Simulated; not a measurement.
Stackings of close-packed layers of SrO (tetrahedral net, letters for double layers), each relaxed to a stress under 0.05 GPa; h and k mark layers whose two neighbours have the same or different letters; energies count from the stacking AB (P6_3/mmc).

All numbers below come from DFT PBEsol, scalar-relativistic, plane waves, PAW.

Cutoff 420 eV, Gaussian smearing of 0.02 eV, energies at zero smearing, symmetry of each start kept, no spin polarisation.

**Question.** Order these by excess energy, lowest first.
A. ABACBCACB (hhkkhkhkk)
B. ABABCB (hhhkhk)
C. ABCACB (hkkhkk)
D. ABC (kkk)
E. ABCB (hkhk)
F. ABABCAB (hhhkkkh)

**Answer.** B (73.5 meV/atom), F (87.0 meV/atom), A (92.9 meV/atom), C (97.4 meV/atom), E (104.7 meV/atom), D (109.1 meV/atom).

```
                 start atoms k mesh excess energy (meV/atom) spacing of like layers (Å) a (Å) gap on the mesh (eV)
            ABC (kkk)*      6   9×9×3                     109.1                       3.195  3.917                  2.48
          ABCB (hkhk)*      8   9×9×2                     104.7                       2.624  4.170                  2.51
      ABCACB (hkkhkk)*     12   9×9×2                      97.4                       3.146  3.947                  2.50
ABACBCACB (hhkkhkhkk)*     18   9×9×1                      92.9                       3.124  3.959                  2.50
      ABABCB (hhhkhk)*     12   9×9×2                      73.5                       2.586  4.192                  2.50
    ABABCAB (hhhkkkh)*     14   9×9×2                      87.0                       3.085  3.981                  2.42
```

The rule behind the order, tried on ABCACB (hkkhkk): A straight line of excess energy against the share of h layers through the other rows gives 97.9 meV/atom at 33 % h.

* ends far from its start.

An odd mesh misses points on the zone edge, so a gap read on it can be too wide.

The reference crystal is a form of SrO, which isn't its usual structure.

Cost: 6 runs of about 27 core-minutes in all, on AMD EPYC 9R45 (Zen 5) (shared hosts).